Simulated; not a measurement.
A series in volume per atom on W

Equation of state of a cubic crystal from periodic Kohn-Sham density functional theory without spin; pressure of the converged LAPW basis. The results are calculated, by a development build.

Cell of the first row (space group Im-3m, No. 229):
```
CELL_PARAMETERS angstrom
-1.54860 1.54860 1.54860
1.54860 -1.54860 1.54860
1.54860 1.54860 -1.54860
ATOMIC_POSITIONS crystal
W 0.00000 0.00000 0.00000
```

Settings of every row: formula W; structure type bcc; functional r2SCAN; spin treatment none; k mesh 15x15x15; occupation method fermi-dirac; occupation width 0.1 eV; datasets all-electron LAPW; dirac shells W 4p, W 4d; dirac inner shells yes; nucleus point.

Limits: no spin-orbit coupling, which can matter with elements this heavy.

| row | volume per atom (Å³) | pressure (GPa) | energy above lowest point (meV/atom) |
| --- | --- | --- | --- |
| 1 | 14.855 | 25.353 | 78.75 |
| 2 | 15.339 | 12.725 | 21.67 |
| 3 | 15.824 | ? | ? |
| 4 | 16.308 | -7.377 | 8.67 |
| 5 | 16.793 | -15.28 | 43.24 |

Question: what pressure should row 3 give?

Worked fit of pressure. Take u = (V_r/V)^(2/3) − 1 with V_r = 15.823 Å³ an atom, which is twice the finite (Eulerian) strain; such expansions in the strain, on which the Birch-Murnaghan equation of state is built, carry the rest volume and the bulk modulus. The shown rows have u = 0.04298, 0.02093, -0.01993, -0.03889. Least squares give pressure = 1.8973 + 491.03 × u + 1271.2 × u² GPa; a straight line predicts inner rows, each left out in turn, worse (root mean square 1.2 against 0.017 GPa). The rows lie off it by 0.003, -0.006, 0.007, -0.004 (root mean square 0.0052 GPa). The pressure vanishes at u = -0.0039, or V = 15.92 Å³ an atom, and there the bulk modulus at fixed shape and fractions is B = −V dP/dV = (2/3)(1 + u) dP/du = 319 GPa. The withheld row has u = -4e-05, so the fit gives 1.8973 + 491.03 × (-4e-05) + 1271.2 × (-4e-05)² = 1.878 GPa.

The calculation gave 1.887 GPa. The fit lies 0.009 GPa (0.022 % of the column's range) below it; its largest miss of a shown row is 0.007 GPa.

The other values of row 3: energy above lowest point 0 meV/atom.
